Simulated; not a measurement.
An input:

```yaml
crystal:
  lattice:
    - [0.0, 2.3510375529, 2.3510375529]
    - [2.3510375529, 0.0, 2.3510375529]
    - [2.3510375529, 2.3510375529, 0.0]
  atoms:
    - { symbol: Bi, position: [0.0, 0.0, 0.0] }
hamiltonian:
  xc: lda
  pseudopotentials:
    kind: paw
    paw:
      Bi: "pseudopotentials/Bi.paw"
basis:
  ecutwfc: 420
  fft_grid_basis: typed
kpoints:
  mp_grid: { grid: [13, 13, 13], shift: [0, 0, 0] }
magnetization:
  spin_polarized: false
scf:
  occupations: { method: fermi_dirac, width: 0.1 }
  lower_state_search: "off"
output:
  stress: true
  write_density: true
  write_potential: true
  elf: true
  volumetric_format: npy
```

Output

```
Warning: the record states the generating functional pbe (its physics header spells it `PBE`), which answers neither for hamiltonian.xc's functional nor for the lda family's — results may be inconsistent (PPs are generated against a specific XC)
Engine: dft, x86_64-unknown-linux-gnu
Pseudopotentials: kind: paw
Pseudopotential: Bi, paw, valence charge 15, recommended cutoff 420 eV (normal) 
Functional definition: SPW92
  exchange = slater_x
  correlation = pw_c
Crystal: 1 atoms, lattice volume = 25.990 Å³
Basis set: ecut = 420 eV, 531 PW (Γ)
Bands: 12, of which v1, the nominal top of the filled ones, is band 8 counted from 1 (7 counted from 0)
Symmetry: 48 space group operations
Space group: Fm-3m (ITA 225), of the structure as read, at distance tolerance 3.0e-5 Å
k-points: 84 of 2197
Non-local potential: Bi, projectors of the file, l = 0: 2, l = 1: 2, l = 2: 2, l = 3: 2
PAW form: soft (Blöchl's): semilocal exchange-correlation on the pseudo side does not see the compensation charge
PAW frozen core: Bi, regenerated for the run's functional, and the local potential with it (the file was generated under x = pbe(κ = 0.804, μ = 0.2195149727645171), c = pbe(β = 0.06672455060314922))
PAW one-centre angular grid: Bi, 590 points (default); XC on 64 Gauss nodes
Initial density: superposition of atomic densities (neutral atoms: chi_scale 0, normalization atom), corrected by the library's trained network
Initial wavefunctions: pseudopotential atomic-orbital guess
Functional: x = slater, c = lda
SCF iter   1: F=—  HF=-12085.607819 eV  |F-HF|=—  |Δ(HF+E_count)|=         —  Δρ=3.06e-3  dr2=1.17e-3  ethr=1.77e-3  ⟨swp⟩=5.1  Hψ=5878  notcnv=0
SCF iter   2: F=—  HF=-12085.607260 eV  |F-HF|=—  |Δ(HF+E_count)|=   5.59e-4  Δρ=1.96e-3  dr2=5.00e-4  ethr=7.80e-6  ⟨swp⟩=2.5  Hψ=2264  notcnv=0
SCF iter   3: F=—  HF=-12085.607164 eV  |F-HF|=—  |Δ(HF+E_count)|=   9.65e-5  Δρ=6.42e-4  dr2=7.24e-5  ethr=3.34e-6  ⟨swp⟩=2.0  Hψ=1498  notcnv=0
SCF iter   4: F=—  HF=-12085.607129 eV  |F-HF|=—  |Δ(HF+E_count)|=   3.49e-5  Δρ=1.51e-4  dr2=2.97e-6  ethr=4.83e-7  ⟨swp⟩=2.2  Hψ=1592  notcnv=0
iter 5 did not close the SCF: its close was put off for the readings that it lacked (scf_convergence_deferred on its scf_iter line)
SCF iter   5: F=-12085.607128 eV  HF=-12085.607128 eV  |F-HF|=2.39e-8  |Δ(HF+E_count)|=   9.62e-7  Δρ=1.19e-5  dr2=2.93e-8  ethr=1.98e-8  ⟨swp⟩=2.0  Hψ=1599  notcnv=0
SCF iter   6: F=-12085.607128 eV  HF=-12085.607128 eV  |F-HF|=3.18e-9  |Δ(HF+E_count)|=   9.87e-9  Δρ=4.11e-6  dr2=3.00e-9  ethr=1.95e-10  ⟨swp⟩=7.5  Hψ=6593  notcnv=0
SCF 1 converged in 6 iterations: F = -12085.607128 eV  dr2 = 3.00e-9
SCF converged after 6 iterations
Free energy (F): -12085.607128 eV
Harris-Foulkes:  -12085.607128 eV  (|F-HF|=3.18e-9)
Internal energy: -12085.583904 eV  (E = F + TS)
E sigma→0 (E₀):  -12085.595516 eV
Entropy (-TS):   -0.023224 eV (-23.224 meV/atom)
Fermi energy:    14.634320 eV
--- Per-component energies (eV) ---
  E_band       = -42.000838
  E_kinetic    = 306.363401
  E_local      = -1265.927048  (includes V_loc(G=0)·N_el)
  E_nonlocal   = 563.933422
  E_hartree    = 394.713672
  E_xc         = -152.508346
  E_vxc        = -147.214228  (∫ρ·V_xc dr)
  E_paw        = -10352.575739  (= ΣΔE_a)
  E_vpaw       = -288.585133  (= ΣTr[D̂ρ^β])
  E_aug_tail   = -0.000529  (compensation charges beyond the density's cutoff)
  E_ewald      = -1579.577853
  E_core_change = -0.004885  (= ΣΔE_core)
  E_smearing   = -0.023224  (= −TS)
  E_closure    = 0.000000  (closes the sum)
  Σ components = -12085.607128   (vs F -12085.607128, Δ=0.00e0)
--- Stress (GPa, compression-positive) ---
       10.707915       0.000000      -0.000000
       -0.000000      10.707915       0.000000
       -0.000000      -0.000000      10.707915
  P = ⅓ Tr σ = 10.7079 GPa (107.079 kbar)
--- Band table (eV; the first three rows and the last of 84) ---
  k-point 0: bands = ["-8.4852", "-8.4852", "-8.4852", "-8.3501", "-8.3501", "-0.3833", "20.8355", "20.8355", "20.8355", "23.6339", "25.8287", "26.5826"]
  k-point 1: bands = ["-8.4846", "-8.4769", "-8.4769", "-8.3503", "-8.3503", "-0.2577", "19.4165", "20.6798", "20.6798", "23.3664", "26.3614", "26.8501"]
  k-point 2: bands = ["-8.4837", "-8.4591", "-8.4591", "-8.3458", "-8.3458", "0.1182", "16.8445", "20.2899", "20.2899", "23.0769", "26.9690", "27.3562"]
  k-point 83: bands = ["-8.4619", "-8.4449", "-8.3890", "-8.2979", "-8.1919", "5.0576", "10.9113", "11.6253", "13.4386", "24.5156", "25.5913", "26.4855"]
```

Timing: the run behind this needed 0.78 s (wall time) on 2 threads of AMD EPYC 9R45 (Zen 5). The host was shared with other jobs. The program was a development build.
